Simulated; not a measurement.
## Run, Y2Rh2Pb

Input file of the program:

```yaml
crystal:
  lattice:
    - [7.74363, 0.0, 0.0]
    - [0.0, 7.74363, 0.0]
    - [0.0, 0.0, 3.686197]
  atoms:
    - { symbol: "Y", position: [0.1734, 0.6734, 0.5] }
    - { symbol: "Y", position: [0.3266, 0.1734, 0.5] }
    - { symbol: "Y", position: [0.8266, 0.3266, 0.5] }
    - { symbol: "Y", position: [0.6734, 0.8266, 0.5] }
    - { symbol: Rh, position: [0.3749, 0.8749, 0.0] }
    - { symbol: Rh, position: [0.1251, 0.3749, 0.0] }
    - { symbol: Rh, position: [0.6251, 0.1251, 0.0] }
    - { symbol: Rh, position: [0.8749, 0.6251, 0.0] }
    - { symbol: Pb, position: [0.0, 0.0, 0.0] }
    - { symbol: Pb, position: [0.5, 0.5, 0.0] }
  symmetry: { tolerance: 0.0003 }
kpoints:
  mp_grid: { grid: [5, 5, 9], shift: [0, 0, 0] }
  band_path:
    path:
      - [0.0, 0.0, 0.0]
      - [0.0, 0.5, 0.0]
      - [0.5, 0.5, 0.0]
      - [0.0, 0.0, 0.0]
      - [0.0, 0.0, 0.5]
      - [0.0, 0.5, 0.5]
      - [0.5, 0.5, 0.5]
      - [0.0, 0.0, 0.5]
      - [0.0, 0.5, 0.0]
      - [0.0, 0.5, 0.5]
      - [0.5, 0.5, 0.0]
    npoints: 7
magnetization:
  spin_polarized: false
scf:
  occupations: { method: fermi_dirac, width: 0.1366 }
  lower_state_search: "off"
  max_iter: 200
hamiltonian:
  pseudopotentials: { kind: paw }
  xc: r2scan
basis:
  ecutwfc: 500
  fft_grid_basis: typed
output:
  forces: true
  stress: true
  eigenvalues: true
  bader: true
  populations: true
  elf: true
  write_potential: true
  volumetric_format: npy
  dos:
    e_range: [-12, 8]
    de: 0.05
    projected: { site_lists: { Pb: [Pb], Rh: [Rh], "Y": ["Y"] } }
checkpoint:
  read: saved_state
```

Launched with:

```sh
dft run input.yaml --threads 1 --pin off --max-ram 2560MiB --backend cpu --events-out ev --progress --plain --runs-dir out
```

The saved state is an earlier solution for the same cell, perhaps on another mesh. 

Parts of the output:

```
band count auto-derived: 85 (N_el = 140.0; filled up to band 70; 84 by the electrons, moments and atoms)
Pseudopotentials: kind: paw
Pseudopotential: Y, paw, valence charge 11, recommended cutoff 500 eV (meta_gga), Y.paw
Pseudopotential: Rh, paw, valence charge 17, recommended cutoff 500 eV (meta_gga), Rh.paw
Pseudopotential: Pb, paw, valence charge 14, recommended cutoff 500 eV (meta_gga), Pb.paw
Functional definition: r2SCAN
  exchange = r2scan_x(k0 = k0, k1 = k1, a1 = a1)
  correlation = r2scan_c
Crystal: 10 atoms, lattice volume = 221.038 Å³
Basis set: ecut = 500 eV, 5625 PW (Γ), exchange–correlation on 240×240×108 points (64 copies of the dense FFT grid, shifted against one another)
Bands: 85, of which v1, the nominal top of the filled ones, is band 70 counted from 1 (69 counted from 0)
Symmetry: 16 space group operations
Space group: P4/mbm (ITA 127), of the structure as read, at distance tolerance 1.8e-3 Å
k-points: 30 of 225
Initial density: read from a saved state, or passed on in memory by an earlier SCF of this step, an earlier step, the calling program or the single point that the run made first
Functional: x = r2scan, c = r2scan; τ floored in thin density (d = 2e-4 eV/Å³)
SCF iter   1: F=-64949.3411 eV  Δρ=2.35e-3  dr2=9.63e-3  dr2_τ=3.44e-3
SCF iter   2: F=-64949.3447 eV  Δρ=1.20e-3  dr2=3.58e-3  dr2_τ=1.99e-4
SCF iter   3: F=-64949.3444 eV  Δρ=7.27e-4  dr2=2.47e-3  dr2_τ=2.13e-4
SCF iter   4: F=-64949.3461 eV  Δρ=2.48e-4  dr2=2.12e-4  dr2_τ=3.61e-6
SCF iter   5: F=-64949.3462 eV  Δρ=6.23e-5  dr2=7.13e-6  dr2_τ=9.09e-7
SCF iter   6: F=-64949.3462 eV  Δρ=2.16e-5  dr2=1.20e-6  dr2_τ=5.62e-8
SCF iter   7: F=-64949.3462 eV  Δρ=9.11e-6  dr2=1.88e-7  dr2_τ=1.32e-8
SCF iter   8: F=-64949.3462 eV  Δρ=2.14e-6  dr2=9.73e-9  dr2_τ=6.61e-10
Free energy (F): -64949.3462 eV
Harris-Foulkes:  -64949.3462 eV  (|F-HF|=7.58e-9)
Internal energy: -64948.9386 eV  (E = F + TS)
E sigma→0 (E₀):  -64949.1424 eV
Entropy (-TS):   -0.4077 eV (-40.766 meV/atom)
Fermi energy:    14.0580 eV
--- Per-component energies (eV) ---
  E_band       = -1199.1585
  E_kinetic    = 4107.5040
  E_local      = -13059.1453  (includes V_loc(G=0)·N_el)
  E_nonlocal   = 2337.0843
  E_hartree    = 4855.4529
  E_xc         = -1955.2217
  E_vxc        = -2438.3062  (∫ρ·V_xc dr)
  E_paw        = -46669.0142  (= ΣΔE_a)
  E_vpaw       = -2014.4450  (= ΣTr[D̂ρ^β])
  E_aug_tail   = 0.0026  (compensation charges beyond the density's cutoff)
  E_vtau       = 157.2450  (kinetic-family band-sum trace: ∫τ·v_τ [+ j·A + Jᵃ·Aᵃ] dr)
  E_ewald      = -14565.4365
  E_core_change = -0.1646  (= ΣΔE_core)
  E_smearing   = -0.4077  (= −TS)
--- Forces (eV/Å), atoms counted from 1 ---
  atom   1  Y     -0.0268    -0.0268     0.0000
  atom   2  Y      0.0268    -0.0268     0.0000
  atom   3  Y      0.0268     0.0268     0.0000
  atom   4  Y     -0.0268     0.0268     0.0000
  atom   5  Rh    -0.1645    -0.1645     0.0000
  atom   6  Rh     0.1645    -0.1645     0.0000
  atom   7  Rh     0.1645     0.1645     0.0000
  atom   8  Rh    -0.1645     0.1645     0.0000
  atom   9  Pb     0.0000     0.0000     0.0000
  atom  10  Pb     0.0000     0.0000     0.0000
--- Stress (GPa, compression-positive) ---
       -3.4216       0.0000       0.0000
        0.0000      -3.4216       0.0000
        0.0000       0.0000      -1.6289
  P = ⅓ Tr σ = -2.8240 GPa (-28.240 kbar)
--- Löwdin populations: 10 sites ---
  site symbol       q [e]
     0      Y     10.5355
     1      Y     10.5355
     2      Y     10.5355
     3      Y     10.5355
     4     Rh     17.2129
     5     Rh     17.2129
     6     Rh     17.2129
     7     Rh     17.2129
     8     Pb     14.2666
     9     Pb     14.2666
  spilling = 0.0034 (of n_electrons = 140.0000)
--- Bader charges: 10 sites ---
  site symbol  charge [e]  shift [e]
     0      Y      1.6563     0.0000
     1      Y      1.6563     0.0000
     2      Y      1.6563     0.0000
     3      Y      1.6563     0.0000
     4     Rh     -1.3731     0.0000
     5     Rh     -1.3731     0.0000
     6     Rh     -1.3731     0.0000
     7     Rh     -1.3731     0.0000
     8     Pb     -0.5663     0.0000
     9     Pb     -0.5663     0.0000
```

Absolute energies hang on the potentials; compare differences alone.

Origin: a known structure type with other elements, at an estimated volume, so it need not be a known compound.

Problem. How long did it run, and on what?

Solution. Run time, from a saved density: 2.4 min on 1 thread of Intel(R) Xeon(R) Platinum 8488C (Sapphire Rapids) (shared host), peak memory 1.5 GiB.
